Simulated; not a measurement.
# O started on a Zn site in wurtzite ZnO, 96 atoms, charge +2

All numbers below come from an electronic-structure code, DFT, PBEsol, PAW, plane waves.

Command:

```sh
dft run in.yaml --threads 8 --pin off --max-ram 118750MiB --runs-dir r --events-out ev --progress --plain --backend cuda --devices 0, --max-vram 170GiB
```

The input less its lattice and atoms:

```yaml
crystal:
  symmetry: { detect: false }
kpoints:
  mp_grid: { grid: [1, 1, 1], shift: [0.25, 0.25, 0.25] }
hamiltonian:
  xc: pbesol
total_charge: 2
scf:
  occupations: { method: fermi_dirac, width: 0.01 }
relax:
  f_tol: 0.03
  max_steps: 80
  escape_saddle: false
  adjacent_minimum: "off"
output:
  forces: true
  eigenvalues: true
  populations: true
  charged_corrections: { epsilon: 8.3 }
```

Start:

```xyz
96
Lattice="9.6898 0.0000 0.0000 0.0000 11.1888 0.0000 0.0000 0.0000 10.4290" Properties=species:S:1:pos:R:3 pbc="T T T"
Zn    1.5915    0.9383    2.5907
Zn    1.6095    0.9373    7.8069
Zn    9.6873    3.7356    2.5960
Zn    0.0326    3.7193    7.8349
Zn    4.8289    0.9402    2.5787
Zn    4.8403    0.9641    7.8253
Zn    3.2438    3.7591    2.5734
Zn    3.2321    3.7148    7.8251
Zn    1.6477    6.4889    2.5774
Zn    1.6123    6.5422    7.8245
Zn    0.0183    9.2959    2.5835
Zn    9.6710    9.3147    7.8291
Zn    8.0848    0.9323    2.5715
Zn    8.0811    0.9317    7.8231
Zn    6.4636    3.7202    2.5662
Zn    6.4490    3.7361    7.8198
Zn    4.8395    6.4895    2.5761
Zn    4.8162    6.5426    7.8100
Zn    3.2108    9.3345    2.6315
Zn    3.2247    9.3397    7.7807
Zn    8.0684    6.5320    2.6157
Zn    8.0793    6.5487    7.8100
Zn    6.4619    9.3087    2.5980
Zn    6.4355    9.3249    7.8177
Zn    0.0202    1.8996    5.1815
Zn    0.0095    1.8460    0.0018
Zn    3.2261    1.8703    5.1954
Zn    3.2170    1.8710    0.0418
Zn    1.5882    4.6584    5.2064
Zn    1.6251    4.6697   10.4202
Zn    0.0195    7.4485    5.1792
Zn    0.0057    7.4664    0.0429
Zn    6.4737    1.8771    5.2181
Zn    6.4519    1.8290    0.0167
Zn    4.8540    4.6786    0.0194
Zn    3.2338    7.4600    5.2001
Zn    3.2247    7.4426    0.0148
Zn    1.6192   10.2922    5.1988
Zn    1.6336   10.2704    0.0147
Zn    8.0575    4.6616    5.2161
Zn    8.0867    4.6842   10.4097
Zn    6.4368    7.4852    5.2092
Zn    6.4359    7.4301   10.3857
Zn    4.8307   10.2543    5.2187
Zn    4.8464   10.2699    0.0047
Zn    8.0779   10.2660    5.1983
Zn    8.0814   10.2706   10.4064
O     0.0256    1.8772    1.9705
O     0.0008    1.8447    7.1982
O     3.1963    1.8515    2.0127
O     3.2141    1.8833    7.1846
O     1.6308    4.6901    1.9289
O     1.6170    4.6494    7.1981
O     0.0176    7.4502    1.9848
O     0.0062    7.4607    7.1886
O     6.4527    1.8707    1.9490
O     6.4254    1.8639    7.1838
O     4.8799    4.6719    1.9870
O     4.8451    4.6905    7.2206
O     3.2381    7.4274    1.9782
O     3.2515    7.4548    7.2064
O     1.5884   10.2692    1.9664
O     1.6171   10.2543    7.1991
O     8.0703    4.6656    1.9607
O     8.0616    4.6508    7.1863
O     6.4802    7.4594    1.9673
O     6.4415    7.4828    7.1733
O     4.8418   10.2779    1.9926
O     4.8592   10.2421    7.1768
O     8.1056   10.2569    1.9683
O     8.0502   10.2627    7.1799
O     1.6282    0.9521    4.5966
O     1.6568    0.9367    9.7793
O     9.6565    3.7277    4.5543
O     0.0009    3.7414    9.7598
O     4.8559    0.9632    4.5678
O     4.8491    0.9415    9.7902
O     3.2177    3.7150    4.5921
O     3.2318    3.7108    9.7630
O     1.6181    6.5287    4.5387
O     1.6481    6.5248    9.7970
O     0.0091    9.3038    4.5749
O     9.6890    9.2917    9.7821
O     8.0644    0.9207    4.5899
O     8.0727    0.9306    9.7900
O     6.4830    3.7312    4.5680
O     6.4318    3.6957    9.8203
O     4.8458    6.5526    4.5226
O     4.8574    6.5295    9.7664
O     3.2435    9.3089    4.5709
O     3.2738    9.3236    9.7976
O     8.0635    6.5295    4.5553
O     8.0358    6.4971    9.7744
O     6.4150    9.3541    4.5805
O     6.4819    9.3027    9.7845
O     4.8040    4.6743    5.1809
```

Steps:

```csv
step,energy less the first (eV),largest force component (eV/Å)
start,0.000,0.727
1,-0.408,0.865
2,-0.940,0.857
3,-1.207,0.956
4,-1.659,0.938
5,-1.720,3.561
6,-1.992,0.726
7,-2.007,0.709
8,-2.048,0.334
9,-2.075,0.085
10,-2.078,0.041
11,-2.079,0.034
12,-2.080,0.038
13,-2.080,0.022
14,-2.080,0.022
```

End:

```xyz
96
Lattice="9.6898 0.0000 0.0000 0.0000 11.1888 0.0000 0.0000 0.0000 10.4290" Properties=species:S:1:pos:R:3 pbc="T T T"
Zn    1.6132    0.9383    2.5914
Zn    1.5876    0.9147    7.8602
Zn    0.0128    3.7281    2.6047
Zn    9.6883    3.7068    7.8367
Zn    4.8720    0.9262    2.5836
Zn    4.8781    0.9207    7.8526
Zn    3.3016    3.7759    2.3507
Zn    3.2380    3.7217    7.8404
Zn    1.5956    6.5503    2.5955
Zn    1.6016    6.5447    7.8509
Zn    9.6798    9.3300    2.5920
Zn    9.6805    9.3208    7.8214
Zn    8.0760    0.9300    2.6075
Zn    8.0790    0.9133    7.8103
Zn    6.4946    3.7193    2.5884
Zn    6.4818    3.7206    7.7669
Zn    4.8412    6.5103    2.4725
Zn    4.8244    6.5180    7.8267
Zn    3.2275    9.3328    2.6012
Zn    3.2239    9.3384    7.8270
Zn    8.0794    6.5115    2.5952
Zn    8.0584    6.5122    7.8142
Zn    6.4633    9.3193    2.5943
Zn    6.4518    9.3059    7.8174
Zn    9.6777    1.8598    5.2175
Zn    9.6848    1.8621    0.0079
Zn    3.2567    1.5013    5.3483
Zn    3.2359    1.8394    0.0037
Zn    1.4893    4.8073    5.3062
Zn    1.6066    4.6714   10.4237
Zn    9.6106    7.4874    5.2209
Zn    9.6736    7.4662   10.4244
Zn    6.4776    1.8698    5.2119
Zn    6.4801    1.8556   10.4117
Zn    4.8901    4.6592   10.2877
Zn    3.1297    7.5149    5.2462
Zn    3.2205    7.4763   10.4248
Zn    1.5688   10.2321    5.2076
Zn    1.6073   10.2467    0.0089
Zn    8.0759    4.6271    5.2020
Zn    8.0885    4.6633   10.4149
Zn    6.4473    7.3894    5.2199
Zn    6.4717    7.4667   10.4229
Zn    4.8736   10.2065    5.2164
Zn    4.8498   10.2423    0.0018
Zn    8.0385   10.2352    5.2119
Zn    8.0743   10.2574   10.4230
O     0.0029    1.8680    1.9823
O     0.0062    1.8560    7.1874
O     3.2451    1.8847    2.0133
O     3.2282    1.8515    7.2176
O     1.6383    4.6738    1.9956
O     1.6280    4.6629    7.2169
O     9.6766    7.4674    1.9668
O     9.6789    7.4520    7.1896
O     6.4708    1.8504    1.9457
O     6.4684    1.8448    7.1798
O     4.9275    4.6675    1.8665
O     4.8504    4.6475    7.4400
O     3.2196    7.4637    1.9773
O     3.2180    7.4650    7.1924
O     1.6131   10.2628    1.9834
O     1.6080   10.2570    7.1798
O     8.1130    4.6645    1.9488
O     8.1070    4.6538    7.1717
O     6.4638    7.4516    1.9786
O     6.4370    7.4400    7.1725
O     4.8452   10.2503    1.9768
O     4.8414   10.2561    7.1851
O     8.0664   10.2577    1.9678
O     8.0638   10.2369    7.1820
O     1.6173    0.9384    4.5744
O     1.6155    0.9270    9.8218
O     0.0813    3.7266    4.5846
O     0.0144    3.7229    9.7999
O     4.8757    0.9032    4.5686
O     4.8500    0.9241    9.8132
O     3.4810    4.3659    4.4975
O     3.2171    3.7111    9.8421
O     1.5548    6.5866    4.5749
O     1.6076    6.5328    9.8118
O     9.6586    9.3282    4.5669
O     9.6880    9.3251    9.7919
O     8.0871    0.9001    4.5803
O     8.0902    0.9240    9.7825
O     6.6386    3.6170    4.4862
O     6.5110    3.7031    9.7595
O     4.7167    6.4879    4.5090
O     4.8412    6.5626    9.8172
O     3.2213    9.3380    4.5831
O     3.2237    9.3337    9.7957
O     8.0467    6.4942    4.5721
O     8.0711    6.5257    9.7833
O     6.4418    9.2428    4.5747
O     6.4628    9.3229    9.7891
O     4.5545    4.9120    4.9777
```

The calculation finished and met its thresholds.

Time: 16 s of wall time on one NVIDIA GB200 with 8 processor threads, on a host shared with other runs; peak host memory 2 GiB.

(1) How much energy did the relaxation gain, and which atom moved most?

The run had no spin, and a state with a moment may lie lower. The one k point has no symmetry partners, which can distort the end along one axis.

Results:

(1) 2.08 eV in 14 steps, from a start with small random displacements; atom 78 (O) moved 0.71 Å, the median atom 0.04 Å (drift of the whole cell removed).
